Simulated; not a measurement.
Mo started on a Si site in β-Si3N4, 42 atoms, charge 0 (first site at 0.232, 0.406, 0.417 in fractions of the cell)

All numbers come from an electronic-structure code (PAW, plane waves, no spin–orbit coupling) at the single k point (¼, ¼, ¼) without its symmetry partners. The atoms were relaxed with PBEsol in a fixed cell; other functionals are single points on those atoms unless said otherwise. The valence top and gap of the host come from its small cell on a dense mesh, with the band extrema sought between the mesh points, lined up by the mean potential, PBEsol gap 4.19 eV, HSE06 gap 5.76 eV, r²SCAN gap 4.98 eV.

Cell: a = 7.625 Å, b = 7.625 Å, c = 8.731 Å, α = 90.00°, β = 90.00°, γ = 120.00°.

Nearest atoms after relaxation, from the placed atom (for vacancies from the middle of the vacant sites): N at 1.87 Å, N at 1.87 Å, N at 1.93 Å, N at 2.05 Å, N at 2.58 Å, Si at 2.89 Å, Si at 2.91 Å, Si at 2.91 Å.

Chemical potentials μ are those of reference phases of the elements at zero temperature by the same functional (the usual solids, diamond for C, grey Sn, and the molecules H2, N2, O2, F2, Cl2, Br2 and S8).

| functional | E(defect) − E(host) − Σ nμ + q·E_VBM (eV) | monopole (eV) | alignment (eV) | formation energy at E_F = VBM (eV) | moment (μB) | wall time, shared host |
| --- | --- | --- | --- | --- | --- | --- |
| PBEsol | 4.98 | 0.00 | 0.00 | 4.98 | 0 (no spin) | 7 s on NVIDIA GB300 (relaxation) |
| HSE06 | 4.94 | 0.00 | 0.00 | 4.94 | 0 (no spin) | 8.2 s on NVIDIA GB300 |
| r²SCAN | 5.09 | 0.00 | 0.00 | 5.09 | 0 (no spin) | 3.1 s on NVIDIA GB300 |

HSE06 one-electron levels near the gap (the ten most localised at most), from the host's valence top:

| level (eV) | spin | filling | atoms sharing it | element of the atom with most weight |
| --- | --- | --- | --- | --- |
| 2.15 | both | 2.00 | 2.8 | Mo |
| 3.97 | both | 0.00 | 2.9 | Mo |
| 4.88 | both | 0.00 | 4.9 | Mo |
| 5.43 | both | 0.00 | 4.9 | Mo |
| 5.94 | both | 0.00 | 6.4 | Mo |

r²SCAN one-electron levels near the gap (the ten most localised at most), from the host's valence top:

```tsv
level (eV)	spin	filling	atoms sharing it	element of the atom with most weight
2.34	both	2.00	2.7	Mo
2.92	both	0.00	2.8	Mo
3.94	both	0.00	4.6	Mo
4.49	both	0.00	4.5	Mo
5.01	both	0.00	5.4	Mo
```

The runs had no spin polarisation though PBEsol leaves holes or close levels at the Fermi level; a state of higher spin may be lower.

All elements are taken at their own reference at once; growth conditions shift these energies, within the limits that competing phases set.

One k point and a cell of this size can leave errors of several tenths of an eV in such numbers.

Neutral Mo on the Si site is best read as Mo(IV) replacing Si(IV): four electrons go into bonding with nitrogen and two remain in a Mo 4d level deep in the gap. The level order resembles a distorted tetrahedral ligand field, with two lower, more localised d levels and higher ones spread further over the neighbours, as expected for orbitals that point at nitrogen and are σ-antibonding. The highest of these lies above the conduction edge, so its assignment is tentative.

Mo is larger than Si, which probably explains the stretched, unequal bonds; the nitrogen at 2.58 Å is at most a weak contact. The lower d pair is split into a filled and an empty level, far more widely in HSE06 than in r²SCAN, probably because exact exchange separates occupied from empty localised states more strongly. Electron pairing imposed during relaxation may itself have favoured the distortion. The deep filled and empty levels suggest possible trapping of both holes and electrons, but without charged states no transition levels follow.
